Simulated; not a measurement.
Free-standing sheet of CdS (a trial structure of the honeycomb type), relaxed with PBE+D3(BJ):

```xyz
2
Lattice="4.2309 0.0000 0.0000 -2.1154 3.6640 0.0000 0.0000 0.0000 28.0000" Properties=species:S:1:pos:R:3 pbc="T T F"
Cd    0.0000    2.4427   14.0028
S     2.1154    1.2213   13.9972
```

Level of theory: DFT PBE+D3(BJ), scalar-relativistic, plane waves, PAW. Settings: cutoff 420 eV, Γ-centred mesh 9×9×1 on the computed 2-atom cell, Gaussian smearing of 0.02 eV; no spin polarisation. No periodic images along c.

```yaml
Band_gap_on_the_sampled_k_points: 1.66 eV
Least_direct_gap: 1.66 eV (the gap is direct)
Ionisation_potential_from_the_Kohn-Sham_band_edge: 5.74 eV (top face), 5.75 eV (bottom face)
Electron_affinity_from_the_Kohn-Sham_band_edge: 4.07 eV (top face), 4.09 eV (bottom face)
```

(1) What does r2SCAN give at the same atoms (9×9×1 mesh, 500 eV)?

## Answers

(1) Band gap on the sampled k points 2.14 eV; least direct gap 2.14 eV (the gap is direct); ionisation potential from the Kohn-Sham band edge 5.91 eV (top face), 5.93 eV (bottom face); electron affinity from the Kohn-Sham band edge 3.78 eV (top face), 3.80 eV (bottom face).

Wall times with 2 atoms in the input: r2SCAN single point, 25 s; PBE+D3(BJ) single point, 44 s. They ran on one thread (processor not recorded). This isn't a like-for-like benchmark. The program was a development build.
